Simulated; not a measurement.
SiGeHF (chair-type functionalised monolayer) was relaxed with 4 functionals in a PAW code, cell and atoms free, the symmetry of the start kept (meshes: PBE 12×12×1, r2SCAN 6×6×1, PBEsol 6×6×1, LDA 6×6×1). No spin polarisation. The prototype was imposed, so other structures may be more stable.

The r2SCAN result:
```xyz
4
Lattice="4.0001 0.0000 0.0000 -2.0001 3.4642 0.0000 0.0000 0.0000 31.3048" Properties=species:S:1:pos:R:3 pbc="T T F"
Si    0.0000    2.3095   10.3420
Ge    2.0001    1.1547    9.6789
H     0.0000    2.3095   11.8377
F     2.0001    1.1547    7.9417
```
The sheet repeats along a and b alone.

The sheet's in-plane cell has a = 4.000 Å, b = 4.000 Å (γ = 120.0°), and its outermost atoms lie 3.90 Å apart along the normal. Si is surrounded by 1 H at 1.50 Å and 3 Ge at 2.40 Å; Ge is surrounded by 1 F at 1.74 Å and 3 Si at 2.40 Å; H is surrounded by 1 Si at 1.50 Å; F is surrounded by 1 Ge at 1.74 Å.

Question: How does the cell change with PBEsol?

Answer: a = 4.006 Å; the area differs by +0.3 % from r2SCAN's. Si is surrounded by 1 H at 1.51 Å and 3 Ge at 2.41 Å; Ge is surrounded by 1 F at 1.75 Å and 3 Si at 2.41 Å; H is surrounded by 1 Si at 1.51 Å (further sites aren't listed).

Question: What lattice does LDA give?

Answer: a = 3.967 Å; the area differs by -1.6 % from r2SCAN's. Around Si lie 1 H at 1.51 Å and 3 Ge at 2.38 Å; around Ge lie 1 F at 1.73 Å and 3 Si at 2.38 Å; around H lie 1 Si at 1.51 Å (further sites aren't listed).

Question: Held at the r2SCAN cell, what mean stress do LDA and PBE find, and does its sign point to their own minimum?

Answer: Yes. LDA -0.68 N/m, and its relaxed area is -1.6 % from r2SCAN's; PBE +0.86 N/m, and its relaxed area is +2.4 % from r2SCAN's. Compression counts positive, so a positive stress asks for a larger cell.

Wall time of the runs with 4 atoms in the input: LDA single point, 6.7 s; PBEsol relaxation, 8.2 s; PBE band structure, 8.2 s; LDA relaxation, 12 s; r2SCAN relaxation, 33 s; PBE relaxation, 48 s. They ran on 4 threads of Arm Neoverse V1. Launch command: `dft run input.yaml --threads 4 --pin off --max-ram 5529MiB --backend cpu --events-out ev --progress --plain --runs-dir out`. This isn't a like-for-like benchmark. The hosts were shared with other jobs. The program was a development build.
